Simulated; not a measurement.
**Equation of state of AsP**

```
As P
1.0
     0.00000    2.92224    2.92224
     2.92224    0.00000    2.92224
     2.92224    2.92224    0.00000
As P
1 1
Direct
  0.00000 0.00000 0.00000
  0.25000 0.25000 0.25000
```

The cell was built from the zincblende type and relaxed in the same program, and has space group F-43m; it needn't be a known or the stable phase.

Levels of theory: DFT, PBE, all-electron LAPW, scalar-relativistic; DFT, PBE, PAW with the program's default frozen-core files, scalar-relativistic.

For LAPW: a Γ-centred 12×12×12 k mesh, Fermi–Dirac smearing of 0.05 eV, basis error target 0.25 meV/atom, no spin polarisation. PAW takes a cutoff of 420 eV at this cell. The runs share mesh, smearing and spin set-up. Plane-wave (PAW) pressures include the program's estimate of the Pulay term.

The cell above is scaled evenly, with fractional coordinates and shape held.

```
V/V(cell)  V (Å³/atom)  P, LAPW (GPa)  P, PAW (GPa)
   0.9500       23.707              ?             ?
   0.9750       24.331           1.31          1.31
   1.0000       24.954           0.02          0.01
   1.0250       25.578          -1.11         -1.11
   1.0500       26.202          -2.09         -2.10
```

(1) Fill in the row V/V(cell) = 0.9500.

(2) What do Birch–Murnaghan fits to the pressures give?

Results:

(1) P, LAPW (GPa) = 2.79, P, PAW (GPa) = 2.78.

(2) LAPW: V0 = 24.97 Å³/atom, B0 = 48 GPa, B0′ = 4.4; PAW: V0 = 24.96 Å³/atom, B0 = 48 GPa, B0′ = 4.4.

Run times: 10 timed runs behind this (inputs of 2 atoms) took 5.9 to 43 s of wall time each (median 29 s), on one thread (processor not recorded). The program was a development build.
